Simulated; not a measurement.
What DFT gives for RbTeAu

```xyz
6
Lattice="6.1655 0.0000 0.0000 0.0000 5.2880 0.0000 0.0000 0.0000 7.1195" Properties=species:S:1:pos:R:3 pbc="T T T"
Rb    1.5414    2.6440    5.0598
Rb    4.6241    2.6440    2.0597
Au    0.0000    0.0000    0.0000
Au    3.0828    0.0000    0.0000
Te    1.5414    0.0000    2.0696
Te    4.6241    0.0000    5.0498
```

Level: r2SCAN, no spin polarisation; 500 eV; 4×5×4 Γ-centred mesh; fermi-dirac occupations (width 0.1 eV); the program, fixed geometry.

Is there a gap, and of what kind?

The gap is 1.24 eV, direct at the points sampled.

Which atom feels the largest force, and which way?

The largest is on Te5 (and as large on other atoms): 0.56 eV/Å, components (0.00, 0.00, 0.56). It makes 143° with the line to a nearest neighbour, Au3 at 2.58 Å, pointing away from it.

Which element gives electrons and which takes them?

Bader charges in e: Rb +0.82, Te -0.45, Au -0.38. In the mean Rb gives up most and Te takes most.

What do density and ELF say about some of the short contacts?

Au–Te at 2.58 Å: least valence density 0.55 e/Å³ and ELF 0.47 there. Rb–Au at 3.69 Å: least valence density 0.05 e/Å³ and ELF 0.03 there. Rb–Te at 3.99 Å: least valence density 0.04 e/Å³ and ELF 0.03 there, so no covalent bond. Both are smooth PAW fields, read partly inside the augmentation spheres.

Origin: a known structure type with other elements, at an estimated volume, so it need not be a known compound. Caveats: no spin-orbit coupling, which can shift this gap by tenths of an eV.

Run time: the run behind this (6 atoms in its input) took 2.3 min of wall time on one thread (processor not recorded). The program was a development build.
